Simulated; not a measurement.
## MoSi2-type EuF2

The computed numbers are results of PBE, scalar-relativistic (collinear spin) in a plane-wave PAW code at 420 eV, 14×14×14 k-mesh, Gaussian smearing of 0.05 eV. The datasets are the program's generated set soft_2.

```yaml
crystal:
  lattice:
    - [-1.69781, 1.69781, 3.72839]
    - [1.69781, -1.69781, 3.72839]
    - [1.69781, 1.69781, -3.72839]
  atoms:
    - { symbol: Eu, position: [0.00000, 0.00000, 0.00000] }
    - { symbol: F, position: [0.34102, 0.34102, 0.00000] }
    - { symbol: F, position: [0.65898, 0.65898, 0.00000] }
```

This is a trial structure; measured cells of the compound in the Crystallography Open Database are in space group Fm-3m.

Magnetic state: ferromagnetic, site spin moments Eu 6.72 μB.

The geometry was relaxed with PBE and stays fixed; the gap of the first row includes a band path, the others are on their meshes. A negative pressure means that the level wants a smaller cell.

```tsv
level	k-mesh	gap (eV)	P (GPa)	largest spin moment (μB)	f electrons (Löwdin)	rough cost (core-min)
PBE	14×14×14	metal	0.0	6.72	6.93	–
LDA	14×14×14	metal	-9.8	6.71	6.92	–
```

Question: Give the gap, the largest spin moment and the pressure for PBEsol (14×14×14).

Answer: Gap zero (metallic), pressure -5.2 GPa, largest spin moment 6.72 μB.

Question: Give the gap, the largest spin moment and the pressure for r²SCAN (14×14×14, 500 eV).

Answer: Gap zero (metallic), pressure -3.2 GPa, largest spin moment 6.78 μB; cost about 120 core-seconds.

**Why the levels differ.**

To first order a pressure P at this geometry moves the equilibrium volume by ΔV/V ≈ P/B0, with B0 = 71 GPa from PBE's equation of state: r²SCAN −3.25/70.9 = −4.6 %, about 13.7 Å³/atom; PBEsol −5.18/70.9 = −7.3 %, about 13.3 Å³/atom (from 14.33). These are estimates, not relaxations, and those over 6 % overshoot where the cell shrinks, since it stiffens.

The pressures rise from LDA over PBEsol to PBE. The gradient terms favour an uneven density and so weaken the binding; PBEsol's are smaller than PBE's, and LDA has none.

No row holds spin–orbit coupling, which matters for elements this heavy.

Without a U or exact exchange the f states pile up at the Fermi level, so the metal found here may be the functional's error. The run wasn't fully tested for a lower electronic state.

Levels after the first row that show no cost went on from its state.

Pressures are a third of the stress tensor's trace; costs are rough, on shared cores (Arm Neoverse V2).
